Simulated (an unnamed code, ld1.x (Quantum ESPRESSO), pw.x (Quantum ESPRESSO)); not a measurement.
**N: does the ultrasoft potential hold in the solid?**

nitrogen, ultrasoft, made with ld1.x (Quantum ESPRESSO) 7.5 (PBEsol, scalar-relativistic). Core [He], reference 2s2 2p3. Waves: 2s (bound): rcut 0.60, rcutus 0.75 bohr; 2s channel at -0.7 Ry: rcut 0.60, rcutus 0.75 bohr; 2p (bound): rcut 2.05, rcutus 2.55 bohr; 2p channel at 0.2 Ry: rcut 2.05, rcutus 2.55 bohr; 3d channel at 0.1 Ry: rcut 2.25, rcutus 2.45 bohr. Local part: all-electron potential smoothed inside 2.25 bohr (lloc = -1). Core correction: none. Augmentation charge: PSQ, radius 0.45 bohr.

Crystal test: fcc N in pw.x 7.5, no spin, 18³ k-points, Fermi–Dirac smearing 0.01 Ry, cutoffs 100/900 Ry. The lattice is a test structure that the element need not adopt, and mesh and smearing are coarse. Spin polarisation is left out.

pw.x input:

```
&control
  calculation='scf', prefix='x', pseudo_dir='./', outdir='./tmp', tstress=.true., disk_io='low'
/
&system
  ibrav=0, nat=1, ntyp=1, ecutwfc=100, ecutrho=900, nbnd=9,
  occupations='smearing', smearing='fd', degauss=0.01
/
&electrons
  conv_thr=1e-09, mixing_beta=0.4, electron_maxstep=70
/
ATOMIC_SPECIES
N 1.0 N.UPF
CELL_PARAMETERS angstrom
  0.00000000 1.53368245 1.53368245
  1.53368245 0.00000000 1.53368245
  1.53368245 1.53368245 0.00000000
ATOMIC_POSITIONS crystal
N 0.0000 0.0000 0.0000
K_POINTS automatic
18 18 18 0 0 0
```

```bash
pw.x < N.scf.in > N.scf.out
```

How does the run end?

It converges; the pressure is 10.00 GPa against 0.53 GPa from all-electron LAPW. The largest radius (2.55 bohr) exceeds half the bond length (2.05 bohr), so the spheres overlap, which is one possible source of error among others. This is a poor potential for the solid. Atomic configuration tests: test run stopped at test 2 of 7 (negative rho). The log shows:

```
     number of Kohn-Sham states=            9
     kinetic-energy cutoff     =     100.0000  Ry
     charge density cutoff     =     900.0000  Ry
     scf convergence threshold =      1.0E-09
     Exchange-correlation= PBESOL
     number of k points=   195  Fermi-Dirac smearing, width (Ry)=  0.0100
     iteration #  1     ecut=   100.00 Ry     beta= 0.40
     total energy              =     -19.57351903 Ry
     estimated scf accuracy    <       0.00073353 Ry
     iteration #  2     ecut=   100.00 Ry     beta= 0.40
     total energy              =     -19.57354205 Ry
     estimated scf accuracy    <       0.00017089 Ry
     iteration #  3     ecut=   100.00 Ry     beta= 0.40
     total energy              =     -19.57360473 Ry
     estimated scf accuracy    <       0.00001189 Ry
     iteration #  4     ecut=   100.00 Ry     beta= 0.40
     total energy              =     -19.57363145 Ry
     estimated scf accuracy    <       0.00000276 Ry
     iteration #  5     ecut=   100.00 Ry     beta= 0.40
     total energy              =     -19.57363311 Ry
     estimated scf accuracy    <       0.00000071 Ry
     iteration #  6     ecut=   100.00 Ry     beta= 0.40
     total energy              =     -19.57364712 Ry
     estimated scf accuracy    <          1.1E-09 Ry
     iteration #  7     ecut=   100.00 Ry     beta= 0.40
     total energy              =     -19.57364833 Ry
     estimated scf accuracy    <          8.2E-09 Ry
     iteration #  8     ecut=   100.00 Ry     beta= 0.40
     the Fermi energy is     9.0022 ev
!    total energy              =     -19.57364918 Ry
     estimated scf accuracy    <          1.0E-10 Ry
     smearing contrib. (-TS)   =      -0.00294439 Ry
     The total energy is F=E-TS. E is the sum of the following terms:
     one-electron contribution =       3.19862280 Ry
     hartree contribution      =       1.66943070 Ry
     xc contribution           =      -4.66441937 Ry
     ewald contribution        =     -19.77433892 Ry
     convergence has been achieved in   8 iterations
          total   stress  (Ry/bohr**3)                   (kbar)     P=      100.01
```

Timing: one of the runs behind this needed 0.83 s on one thread of Arm Neoverse V2. The host was shared with other jobs, which can slow a run.
